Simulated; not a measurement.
**Mg2Te: from a trial structure to a relaxed crystal**

Computed with DFT PBE, scalar-relativistic, plane waves, PAW. Cutoff 420 eV, Γ-centred k mesh, Gaussian smearing, no spin polarisation in the final step.

Mg2Te was placed on the sites of a reported ThCu2 cell (P6/mmm, No. 191), with Te in place of Th, Mg in place of Cu, at a guessed volume.

```yaml
crystal:
  lattice:
    - [4.63629, 0.00000, 0.00000]
    - [-2.31815, 4.01515, 0.00000]
    - [0.00000, 0.00000, 3.66023]
  atoms:
    - { symbol: Mg, position: [0.33333, 0.66667, 0.50000] }
    - { symbol: Mg, position: [0.66667, 0.33333, 0.50000] }
    - { symbol: Te, position: [0.00000, 0.00000, 0.00000] }
```

Cell and atoms relax at zero pressure; the relaxation can't lower the symmetry of the start. After a coarse first stage the cell is made exact in the group found at 0.06 Å.

Energies over the elements count from the elements' standard structures at the same level, with no empirical corrections.

Q: Describe the relaxed structure.

A: It keeps P6/mmm (No. 191). Conventional cell: a = 4.860 Å, c = 3.908 Å. Mg is coordinated by 3 Mg at 2.81 Å; Te is coordinated by 12 Mg at 3.42 Å and 2 Te at 3.91 Å.

```cif
data_structure
_symmetry_space_group_name_H-M 'P6/mmm'
_symmetry_Int_Tables_number 191
_cell_length_a 4.8604
_cell_length_b 4.8604
_cell_length_c 3.9078
_cell_angle_alpha 90.000
_cell_angle_beta 90.000
_cell_angle_gamma 120.000
_cell_volume 79.95
loop_
_atom_site_label
_atom_site_type_symbol
_atom_site_symmetry_multiplicity
_atom_site_Wyckoff_symbol
_atom_site_fract_x
_atom_site_fract_y
_atom_site_fract_z
_atom_site_occupancy
Mg1 Mg 2 d 0.33333 0.66667 0.50000 1
Te1 Te 1 a 0.00000 0.00000 0.00000 1
```

Q: What are its volume, energy, density and gap?

A: The volume per atom is 26.65 Å³, the density is 3.66 g/cm³ and the energy over the elements is 0.03 eV/atom. The gap on the 12×12×12 mesh is 0 eV (a metal).

The final run used a 12×12×12 mesh on its 3-atom cell and 0.10 eV smearing. The k mesh leaves about 4 meV/atom of noise in metals. Spin–orbit coupling is left out. Symmetry constrained the relaxation, so the result can be a saddle point.

Cost: 3 runs of about 1.8 core-minutes in all, on Intel Xeon Platinum 8259CL (Skylake/Cascade Lake) (shared hosts).